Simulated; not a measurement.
**Ta2S: further runs on a relaxed guess**

Aim: for this structure of Ta2S, compute bands, density of states and charges.

Method: DFT PBE, scalar-relativistic, plane waves, PAW.

1 further run of the same task is left out (set aside as unsound or not needed).

### Step 1. The starting structure

It takes space group P4/mmm (No. 123, tetragonal). The conventional cell has a = 2.805 Å, b = 2.805 Å, c = 7.534 Å, α = 90.00°, β = 90.00°, γ = 90.00°. Ta (site symmetry 4mm) has 1 S at 2.37 Å as nearest neighbours. S (site symmetry 4/mmm) is surrounded by 2 Ta at 2.37 Å.

As a file:

```cif
data_structure
_symmetry_space_group_name_H-M 'P4/mmm'
_symmetry_Int_Tables_number 123
_cell_length_a 2.8048
_cell_length_b 2.8048
_cell_length_c 7.5337
_cell_angle_alpha 90.000
_cell_angle_beta 90.000
_cell_angle_gamma 90.000
_cell_volume 59.27
loop_
_atom_site_label
_atom_site_type_symbol
_atom_site_symmetry_multiplicity
_atom_site_Wyckoff_symbol
_atom_site_fract_x
_atom_site_fract_y
_atom_site_fract_z
_atom_site_occupancy
Ta1 Ta 2 h 0.50000 0.50000 0.18593 1
S1 S 1 d 0.50000 0.50000 0.50000 1
```

The cell was relaxed beforehand at this level, from a generated guess; it needn't be the stable form of this composition. At a tolerance of 0.05 Å it has space group P4/mmm (No. 123); it has 19.76 Å³/atom, an uncorrected energy of +0.74 eV/atom over the elements.

### Step 2. Electronic structure at the relaxed geometry

The input, input.yaml:

```yaml
crystal:
  lattice:
    - [2.804809677, 0.0, 0.0]
    - [0.0, 2.804809677, 0.0]
    - [0.0, 0.0, 7.5337182083]
  atoms:
    - { symbol: Ta, position: [0.5, 0.5, 0.1859259143] }
    - { symbol: Ta, position: [0.5, 0.5, 0.8140740857] }
    - { symbol: S, position: [0.5, 0.5, 0.5] }
basis:
  ecutwfc: 420
kpoints:
  mp_grid: { grid: [16, 16, 6] }
  band_path:
    path:
      - [[0.0, 0.0, 0.0], [0.0, 0.5, 0.0], [0.5, 0.5, 0.0], [0.0, 0.0, 0.0], [0.0, 0.0, 0.5], [0.0, 0.5, 0.5], [0.5, 0.5, 0.5], [0.0, 0.0, 0.5]]
      - [[0.0, 0.5, 0.0], [0.0, 0.5, 0.5]]
      - [[0.5, 0.5, 0.0], [0.5, 0.5, 0.5]]
    npoints: 14
hamiltonian:
  xc: pbe
scf:
  occupations: { method: gaussian, width: 0.1 }
  n_extra_bands: 7
output:
  forces: true
  stress: true
  eigenvalues: true
  populations: true
  dos: { projected: true, de: 0.02, nscf_kmesh: { grid: [20, 20, 8] } }
  bader: true
  write_density: true
  write_potential: true
  elf: true
  volumetric_format: npy
```

Run with:

```
> dft run input.yaml --threads 1 --pin off --max-ram 2048MiB --backend cpu --events-out ev --progress --plain --runs-dir out
```

What it wrote:

```text
Warning: RAYON_NUM_THREADS=1 ignored (pool sized by the plan → 1); use --threads N
scf.n_extra_bands = 7 over 16 filled bands (N_el = 32.0): the run solves 23 bands
Engine: dft, aarch64-unknown-linux-gnu
Pseudopotentials: kind: paw
Pseudopotential: Ta, paw, valence charge 13, recommended cutoff 420 eV (normal), Ta.paw
Pseudopotential: S, paw, valence charge 6, recommended cutoff 420 eV (normal), S.paw
Functional definition: PBE
  parameter kappa = 0.804
  parameter beta = 0.06672455060314922
  exchange = pbe_x(kappa = kappa, mu = beta*pi^2/3)
  correlation = pbe_c(beta = beta)
Crystal: 3 atoms, lattice volume = 59.267 Å³
Basis set: ecut = 420 eV, 1189 PW (Γ), exchange–correlation on 40×40×108 points (8 copies of the dense FFT grid, shifted against one another)
Bands: 23, of which v1, the nominal top of the filled ones, is band 16 counted from 1 (15 counted from 0)
Symmetry: 16 space group operations
Space group: P4/mmm (ITA 123), of the structure as read, at distance tolerance 3.9e-5 Å
k-points: 180 of 1536
Non-local potential: Ta, projectors of the file, l = 0: 3, l = 1: 2, l = 2: 2, l = 3: 1
Non-local potential: S, projectors of the file, l = 0: 2, l = 1: 2, l = 2: 2
PAW form: soft (Blöchl's): semilocal exchange-correlation on the pseudo side does not see the compensation charge
PAW one-centre angular grid: Ta, 590 points (default); XC on 64 Gauss nodes
PAW one-centre angular grid: S, 110 points (default); XC on 64 Gauss nodes
Initial density: superposition of atomic densities (neutral atoms: chi_scale 0, normalization atom), corrected by the library's trained network
Initial wavefunctions: pseudopotential atomic-orbital guess
Functional: x = pbe(κ = 0.804, μ = 0.2195149727645171), c = pbe(β = 0.06672455060314922)
SCF iter   1: F=—  HF=-20764.341677 eV  |F-HF|=—  |Δ(HF+E_count)|=         —  Δρ=8.24e-3  dr2=7.72e-2  ethr=1.77e-3  ⟨swp⟩=5.1  Hψ=20110  notcnv=0  defer=1
preconditioner: auto → Kerker (q_TF=auto, 2.462 Å⁻¹)  [metal: Δε(μ)=0.002 eV  Ē_g=6.761 eV  σ=0.100 eV  W_gap=0.01  n_scr=16 (ndim 8)  ℏωp=19.3 eV  f_vac=0.000  D(μ)=2.45/eV (n_scr^D=18)]
SCF iter   2: F=—  HF=-20764.335732 eV  |F-HF|=—  |Δ(HF+E_count)|=   5.95e-3  Δρ=4.60e-3  dr2=2.46e-2  ethr=2.41e-4  ⟨swp⟩=1.0  Hψ=5580  notcnv=0  defer=2
SCF iter   3: F=—  HF=-20764.333254 eV  |F-HF|=—  |Δ(HF+E_count)|=   2.48e-3  Δρ=6.28e-4  dr2=2.47e-4  ethr=7.69e-5  ⟨swp⟩=1.4  Hψ=4127  notcnv=0  defer=2
SCF iter   4: F=—  HF=-20764.333231 eV  |F-HF|=—  |Δ(HF+E_count)|=   2.34e-5  Δρ=1.17e-4  dr2=6.90e-6  ethr=7.72e-7  ⟨swp⟩=2.0  Hψ=5204  notcnv=0  defer=2
SCF iter   5: F=—  HF=-20764.333395 eV  |F-HF|=—  |Δ(HF+E_count)|=   1.64e-4  Δρ=3.45e-5  dr2=8.36e-7  ethr=2.16e-8  ⟨swp⟩=2.2  Hψ=4895  notcnv=0  defer=2
SCF iter   6: F=-20764.333395 eV  HF=-20764.333395 eV  |F-HF|=6.77e-9  |Δ(HF+E_count)|=   4.70e-7  Δρ=8.71e-6  dr2=9.27e-8  ethr=3.13e-10  ⟨swp⟩=10.2  Hψ=26390  notcnv=0
SCF 1 converged in 6 iterations: F = -20764.333395 eV  dr2 = 9.27e-8
NSCF: frozen V_eff on 129 k-points
NSCF: frozen V_eff on 330 k-points
SCF converged after 6 iterations
Free energy (F): -20764.333395 eV
Harris-Foulkes:  -20764.333395 eV  (|F-HF|=6.77e-9)
Internal energy: -20764.322379 eV  (E = F + TS)
E sigma→0 (E₀):  -20764.327887 eV
Entropy (-TS):   -0.011016 eV (-3.672 meV/atom)
Fermi energy:    13.621893 eV
--- Per-component energies (eV) ---
  E_band       = -311.580583
  E_kinetic    = 835.243529
  E_local      = -1667.520971  (includes V_loc(G=0)·N_el)
  E_nonlocal   = 59.366966
  E_hartree    = 591.913106
  E_xc         = -531.471808
  E_vxc        = -492.248698  (∫ρ·V_xc dr)
  E_paw        = -17393.231653  (= ΣΔE_a)
  E_vpaw       = -230.253023  (= ΣTr[D̂ρ^β])
  E_aug_tail   = 0.000316  (compensation charges beyond the density's cutoff)
  E_ewald      = -2658.621864
  E_smearing   = -0.011016  (= −TS)
  E_closure    = -0.000000  (closes the sum)
  Σ components = -20764.333395   (vs F -20764.333395, Δ=0.00e0)
--- Forces (eV/Å), atoms counted from 1 ---
  atom   1  Ta    -0.00000000     0.00000000     0.00010560
  atom   2  Ta     0.00000000     0.00000000    -0.00010560
  atom   3  S     -0.00000000    -0.00000000     0.00000000
  max |Σ_I F_I| component: 5.09e-29 eV/Å
--- Stress (GPa, compression-positive) ---
        0.003076       0.000000       0.000000
        0.000000       0.003076       0.000000
        0.000000       0.000000      -0.001748
  P = ⅓ Tr σ = 0.0015 GPa (0.015 kbar)
--- Band table (eV; the first three rows and the last of 180) ---
  k-point 0: bands = ["-54.1716", "-54.1385", "-21.1456", "-20.6570", "-20.1631", "-20.1631", "-20.1198", "-20.1198", "-1.4551", "6.9859", "7.7011", "9.8565", "11.2456", "11.7067", "11.7080", "13.6341", "13.6341", "17.1347", "17.1347", "17.5062", "17.5062", "17.8732", "19.1458"]
  k-point 1: bands = ["-54.1715", "-54.1385", "-21.1436", "-20.6593", "-20.1630", "-20.1630", "-20.1199", "-20.1199", "-1.4402", "6.5966", "8.1251", "9.7650", "11.2516", "11.6993", "11.8745", "13.6692", "13.6692", "16.6586", "16.6586", "17.7731", "18.0204", "18.0204", "19.1472"]
  k-point 2: bands = ["-54.1715", "-54.1385", "-21.1395", "-20.6638", "-20.1630", "-20.1630", "-20.1199", "-20.1199", "-1.4099", "6.1605", "8.6864", "9.5307", "11.2641", "11.6840", "12.2339", "13.7464", "13.7464", "16.2009", "16.2009", "17.4824", "18.5574", "18.5574", "19.1500"]
  k-point 179: bands = ["-54.0453", "-54.0137", "-20.9851", "-20.9851", "-20.9262", "-20.9262", "-20.9115", "-20.4752", "2.0751", "8.6250", "8.6250", "9.3061", "10.2271", "10.8611", "11.8915", "11.8915", "15.7854", "15.7854", "16.7547", "17.9916", "18.2431", "18.2431", "19.0351"]
--- Löwdin populations: 3 sites ---
  site symbol       q [e]
     0     Ta     12.8618
     1     Ta     12.8618
     2      S      6.0083
  spilling = 0.008380 (of n_electrons = 32.000000)
--- Bader charges: 3 sites ---
  site symbol  charge [e]  shift [e]
     0     Ta      0.3176     0.0010
     1     Ta      0.3176     0.0010
     2      S     -0.6351     0.0019
  estimated error of the sums over rays = 2.7e-4 e
```

Run time: 47 s. Hardware: 1 thread of Arm Neoverse V2, shared host; peak memory 0.52 GiB.

By site:

```csv
atom,Löwdin electrons,Bader charge (e),Bader volume (Å³)
Ta1,12.86,+0.32,20.3
Ta2,12.86,+0.32,20.3
S3,6.01,-0.64,18.6
```

The Löwdin counts miss 0.27 of the 32 electrons, which the atomic orbitals do not span, so they are no charges.

From bands.tsv, the levels nearest the Fermi level at the path's corners, in eV from the Fermi level:

```
point  band 13  band 14  band 15  band 16  band 17  band 18  band 19  band 20
    Γ    -2.38    -1.92    -1.91     0.01     0.01     3.51     3.51     3.88
    X    -2.36    -1.79    -1.34    -0.60     0.94     2.24     2.42     2.60
    M    -3.46    -2.66    -0.64    -0.64     0.17     0.17     0.60     4.04
    Γ    -2.38    -1.92    -1.91     0.01     0.01     3.51     3.51     3.88
    Z    -2.35    -1.95    -1.19     0.17     0.17     2.40     2.40     3.67
    R    -2.36    -1.89     0.31     1.12     1.21     1.31     2.25     2.58
    A    -3.40    -2.76    -1.73    -1.73     2.16     2.16     3.13     4.37
    Z    -2.35    -1.95    -1.19     0.17     0.17     2.40     2.40     3.67
    X    -2.36    -1.79    -1.34    -0.60     0.94     2.24     2.42     2.60
    R    -2.36    -1.89     0.31     1.12     1.21     1.31     2.25     2.58
    M    -3.46    -2.66    -0.64    -0.64     0.17     0.17     0.60     4.04
    A    -3.40    -2.76    -1.73    -1.73     2.16     2.16     3.13     4.37
```

Counts of states by energy window (eV from the Fermi level), total and by projection:

| from | to | total | Ta 6s | Ta 5d | S 3p |
| --- | --- | --- | --- | --- | --- |
| -7 | -6 | 0.81 | 0.16 | 0.10 | 0.53 |
| -6 | -5 | 1.60 | 0.20 | 0.30 | 1.05 |
| -5 | -4 | 1.51 | 0.23 | 0.35 | 0.87 |
| -4 | -3 | 1.59 | 0.32 | 0.73 | 0.47 |
| -3 | -2 | 2.36 | 0.24 | 1.71 | 0.35 |
| -2 | -1 | 2.85 | 0.16 | 2.34 | 0.25 |
| -1 | 0 | 3.20 | 0.16 | 2.27 | 0.55 |
| 0 | 1 | 2.71 | 0.10 | 1.83 | 0.61 |
| 1 | 2 | 2.42 | 0.15 | 1.88 | 0.23 |

The solved bands begin to run out at 2.4 eV, so nothing above is shown.

A further 18 or so states lie below the table's range.

Density in a lattice plane of the grid's cell (edges 2.80 and 7.53 Å, at 0.500 of the third edge), which holds Ta and S.

Ten even steps from ' ' (0.14 e/Å³) to '@' (4.35 e/Å³):
```
        ..      
    ..==**==..  
    ==@@@@@@==  
  ..++@@%%@@++..
    ::##@@##::  
      ::--::    
        ..      
      ..::..    
    ..::::::..  
    ....  ....  
    ..::::::..  
      ..::..    
        ..      
      ::--::    
    ::##@@##::  
  ..++@@%%@@++..
    ==@@@@@@==  
    ..==**==..  
        ..      
                
```
Columns run along the first of these edges and rows up along the second, over one cell in 8 and 20 even steps from the bottom left corner. Atoms in the plane (fractional): Ta at (0.50, 0.19), Ta at (0.50, 0.81), S at (0.50, 0.50).

ELF in the same plane.

Ten even steps from ' ' (0.01) to '@' (0.85):
```
**==::::--::::==
++----##%%##----
++--####==####--
++==%%**..**%%==
==::++%%##%%++::
--::..==++==..::
::::==++++++==::
::++%%@@@@@@%%++
::**@@%%++%%@@**
::##@@--  --@@##
::**@@%%++%%@@**
::++%%@@@@@@%%++
::::==++++++==::
--::..==++==..::
==::++%%##%%++::
++==%%**..**%%==
++--####==####--
++----##%%##----
**==::::--::::==
##**==------==**
```
Columns run along the first of these edges and rows up along the second, over one cell in 8 and 20 even steps from the bottom left corner. Atoms in the plane (fractional): Ta at (0.50, 0.19), Ta at (0.50, 0.81), S at (0.50, 0.50).

Both are smooth fields of the valence electrons: close to the nuclei they are not physical.

The highest ELF values outside the cores: 0.85 in the shell around S, 0.8 Å from S; 0.65 between the atoms, 2.0 Å from Ta.

### Step 3. Changed: mp_grid.grid [11, 11, 4], occupations.method tetrahedron, chi_scale 0.0, width left out

The input, input.yaml:

```yaml
crystal:
  lattice:
    - [2.804809677, 0.0, 0.0]
    - [0.0, 2.804809677, 0.0]
    - [0.0, 0.0, 7.5337182083]
  atoms:
    - { symbol: Ta, position: [0.5, 0.5, 0.1859259143] }
    - { symbol: Ta, position: [0.5, 0.5, 0.8140740857] }
    - { symbol: S, position: [0.5, 0.5, 0.5] }
basis:
  ecutwfc: 420
kpoints:
  mp_grid: { grid: [11, 11, 4] }
hamiltonian:
  xc: pbe
scf:
  occupations: { method: tetrahedron }
  initial_density: { chi_scale: 0.0 }
output:
  forces: true
  eigenvalues: true
  stress: true
```

Run with:

```
> dft run input.yaml --threads 1 --pin off --max-ram 2048MiB --backend cpu --events-out ev --progress --plain --runs-dir out
```

What it wrote, cut to the lines that bear on the results:

```text
Warning: output.forces, output.stress, relax.cell or npt_langevin: where a Kohn–Sham band that disperses or a degenerate level is filled in part under the method tetrahedron, the forces or the stress that this run publishes need not agree with its energy (scf.occupations.method in the [...]
Warning: RAYON_NUM_THREADS=1 ignored (pool sized by the plan → 1); use --threads N
[...]
Pseudopotentials: kind: paw
Pseudopotential: Ta, paw, valence charge 13, recommended cutoff 420 eV (normal), Ta.paw
Pseudopotential: S, paw, valence charge 6, recommended cutoff 420 eV (normal), S.paw
Functional definition: PBE
[...]
Crystal: 3 atoms, lattice volume = 59.267 Å³
Basis set: ecut = 420 eV, 1189 PW (Γ), exchange–correlation on 40×40×108 points (8 copies of the dense FFT grid, shifted against one another)
Bands: 20, of which v1, the nominal top of the filled ones, is band 16 counted from 1 (15 counted from 0)
Symmetry: 16 space group operations
Space group: P4/mmm (ITA 123), of the structure as read, at distance tolerance 3.9e-5 Å
k-points: 63 of 484
[...]
SCF converged after 8 iterations
Stability not checked: this state was not tested for a lower state beside it, because cold or Methfessel-Paxton smearing, or corrected tetrahedra, fill the levels in a way that the test cannot read (fill_not_monotonic; see scf.lower_state_search)
Free energy (F): -20764.319409 eV
[...]
E sigma→0 (E₀):  -20764.319409 eV
Entropy (-TS):   -0.000210 eV (-0.070 meV/atom)
Fermi energy:    13.617049 eV
[...]
--- Forces (eV/Å), atoms counted from 1 ---
  atom   1  Ta    -0.00000000     0.00000000    -0.02372853
  atom   2  Ta     0.00000000     0.00000000     0.02372853
  atom   3  S     -0.00000000    -0.00000000     0.00000000
[...]
--- Stress (GPa, compression-positive) ---
        0.428762       0.000000       0.000000
        0.000000       0.428762       0.000000
        0.000000       0.000000      -0.367766
  P = ⅓ Tr σ = 0.1633 GPa (1.633 kbar)
--- Band table (eV; the first three rows and the last of 63) ---
  k-point 0: bands = ["-54.1765", "-54.1435", "-21.1552", "-20.6666", "-20.1649", "-20.1649", "-20.1216", "-20.1216", "-1.4593", "6.9825", "7.7024", "9.8563", "11.2487", "11.7020", "11.7099", "13.6302", "13.6302", "17.1304", "17.1304", "17.5021"]
[...]
```

Wall time 3.8 s (1 thread of Arm Neoverse V2, shared host); peak memory 0.32 GiB.

| run | ending | energy change | pressure (GPa) | gap (eV) | force (eV/Å) | cycles | time |
| --- | --- | --- | --- | --- | --- | --- | --- |
| step 2 | converged | 0 | 0.0 | 0.00 | 0.00 | 6 | 47 s |
| variant | converged | +2.8 meV/atom (σ→0) | 0.2 | 0.00 | 0.02 | 8 | 3.8 s |

Changing the k-point mesh, smearing and start moves the energy by +2.8 meV/atom (σ→0 values), and the largest force goes from 0.00 to 0.02 eV/Å. More than one kind of setting changed, and this run alone doesn't tell their shares apart.

### Step 4. Outcome

| quantity | value |
| --- | --- |
| gap | none (metal) |
| states at the Fermi level | 2.00 per eV per cell |
| Bader charges | Ta +0.32, S -0.64 e |

**Reading.** It comes out metallic. Of the projected weight within 0.25 eV of the Fermi level, the largest part is Ta 5d (64 %) and S 3p (29 %). Bader charges reach 0.6 e, so charge transfer in this metal is moderate. These runs have no spin-orbit coupling; with Ta it would split and shift bands.
